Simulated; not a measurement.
The calculation used an electronic-structure code, DFT PBE, scalar-relativistic, plane waves, PAW. All cells share a 420 eV cutoff and Γ-centred k meshes spaced about 0.3 Å⁻¹ or finer (0.25 for metals, 2π included). No spin polarisation in the final relaxations.

Temperature and zero-point effects are left out. All come from trial cells, and lower structures may exist.

Question: Which of these relaxed structures of BiO4 is the lowest in energy?
A.

```
Bi O
1.0
     3.53555    0.00000    0.00000
    -1.76778    3.06188    0.00000
     0.00000    0.00000    9.85388
Bi O
1 4
Direct
  0.00000 0.00000 0.00000
  0.00000 0.00000 0.43822
  0.00000 0.00000 0.56178
  0.66667 0.33333 0.89730
  0.33333 0.66667 0.10270
```

B.

```
Bi O
1.0
     4.67005    0.00000    0.00000
     0.00000    4.67005    0.00000
     0.00000    0.00000    3.37171
Bi O
1 4
Direct
  0.50000 0.50000 0.50000
  0.11298 0.40405 0.00000
  0.88702 0.59595 0.00000
  0.59595 0.11298 0.00000
  0.40405 0.88702 0.00000
```

C.

```
Bi O
1.0
     5.00403    0.00000    0.00000
     0.00000    5.00403    0.00000
     0.00000    0.00000    6.28529
Bi O
2 8
Direct
  0.50000 0.50000 0.00000
  0.00000 0.00000 0.00000
  0.59817 0.90183 0.21123
  0.90183 0.40183 0.21123
  0.09817 0.40183 0.78877
  0.90183 0.59817 0.78877
  0.59817 0.09817 0.78877
  0.40183 0.90183 0.78877
  0.40183 0.09817 0.21123
  0.09817 0.59817 0.21123
```

D.

```
Bi O
1.0
    -2.13083    2.13083    3.86963
     2.13083   -2.13083    3.86963
     2.13083    2.13083   -3.86963
Bi O
1 4
Cartesian
  0.0000 0.0000 0.0000
  0.0000 2.1308 2.6252
  0.0000 2.1308 1.2444
  2.1308 0.0000 1.2444
  2.1308 0.0000 2.6252
```

Answer: D. It has space group I4/mmm (No. 139); the next, C, with space group P4/nbm (No. 125), lies 10 meV/atom higher. Counting O atoms around Bi (those within 1.25 times the shortest such distance or 1.15 times the sum of covalent radii, 1.27 where that leaves under three), the lowest and the next both have Bi 8. The lowest and the next both hold O–O pairs.

The k mesh leaves some 4 meV/atom of noise in the energy of each metallic cell. Weakly bound directions are ill-defined at this level, which has no dispersion term (P4/nbm, P-3m1), and this can change margins and order among such cells. These runs have no spin–orbit coupling, which can matter for Bi. In I4/mmm, P-3m1, P4/m an odd number of electrons in the primitive cell allows no gap without spin; a larger cell or a magnetic state could open one. A magnetic state wasn't ruled out in cells without spin, among them I4/mmm, P-3m1, P4/m. With atoms moved at random, I4/mmm and P4/nbm came back. Without a clear test, and held by symmetry: P-3m1 and P4/m. Some candidate types were left out of the draw beforehand, so a known form may be missing.

Run times: 8 of the runs behind this (inputs of 5 to 10 atoms; 1 unconverged or failed) lasted 9.8 s to 3.6 min of wall time each (median 27 s), on one thread of Intel Xeon 6975P-C (Granite Rapids). Launch command: `dft run input.yaml --threads 1 --pin off --max-ram 2560MiB --backend cpu --events-out ev --progress --plain --runs-dir out`. The hosts were shared, and the program was a development build.
